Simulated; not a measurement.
**Notes on a calculation: ThCr2Si2-type LaNi₂P₂**

**The experiment.** The Crystallography Open Database holds a cell as deposited of tetragonal LaNi2P2 (space group I4/mmm), temperature not stated (1980): a, c = 4.007, 9.632 Å, 15.46 Å³/atom.

Computed with an electronic-structure code (plane waves, PAW, 420 eV cutoff): PBE, scalar-relativistic, collinear spin, 10×10×10 k-mesh, Gaussian smearing of 0.05 eV. The datasets are the program's generated set soft_2.

The start was a prototype's sites filled with these elements; the Crystallography Open Database holds the compound in this structure.

The first cell, 1 % over the database's volume:

```xyz
5
Lattice="-1.9536 1.9536 5.1160 1.9536 -1.9536 5.1160 1.9536 1.9536 -5.1160" Properties=species:S:1:pos:R:3 pbc="T T T"
La    0.0000    0.0000    0.0000
Ni    0.0000    1.9536    2.5580
Ni    1.9536    0.0000    2.5580
P     0.0000    0.0000    3.8268
P     0.0000    0.0000    6.4053
```

Starting moments (μB, in the order of the atoms): 0.0, 0.8, 0.8, 0.0, 0.0.

The steps in volume:

```
run  level    k-mesh                    kind  V (Å³/atom)  P (GPa)  E − E(final) (meV/atom)  gap on the mesh (eV)
  1    PBE  10×10×10  cell and atoms relaxed        15.55      0.0                      0.0                 metal
```

Cell and atoms are those of this level's equilibrium.

The final structure (symmetry read at 0.01 Å). It takes space group I4/mmm (No. 139, tetragonal). The conventional cell has a = 4.007 Å, b = 4.007 Å, c = 9.680 Å, α = 90.00°, β = 90.00°, γ = 90.00°. La (site symmetry 4/mmm) is surrounded by 10 P at 3.11 to 3.57 Å and 8 Ni at 3.14 Å. Ni (site symmetry -4m2) has 4 P at 2.31 Å as nearest neighbours. Around P (site symmetry 4mm) lie 4 Ni at 2.31 Å and 1 P at 2.54 Å. (Neighbours are counted to 15 % beyond the shortest distance.)

```tsv
atom	site	symmetry	x	y	z
La	2a	4/mmm	0.0000	0.0000	0.0000
Ni	4d	-4m2	0.0000	0.5000	0.2500
P	4e	4mm	0.0000	0.0000	0.3686
```

None of 6 magnetic starts ended more than 0.5 meV/atom under the solution without spin polarisation. At the final geometry the gap, band path included, is zero (metallic) and no site carries a moment. Against the elements' standard states, run alike and uncorrected, the formation energy is -1.01 eV/atom. The runs in the table took roughly 5 core-minutes.

**Reading the result.**

With 57 valence electrons in the calculation's cell and no magnetic order, the bands, two electrons each, can't all be full or empty: band theory demands a metal. (Only strong correlation, outside this picture, could make a Mott insulator of it.)

**Comparison.** The computed cell (4.007, 9.680 Å, 15.55 Å³/atom) differs from the database's by +0.5 % in volume, about +0.2 % in length. Agreement this close is partly luck: the calculation is for a static lattice, the crystal has zero-point motion and thermal expansion.

Spin–orbit coupling, which matters for such heavy elements, is left out.

Hardware for the timed runs behind this: 4 threads of Arm Neoverse V2. The hosts were shared, and the program was a development build.
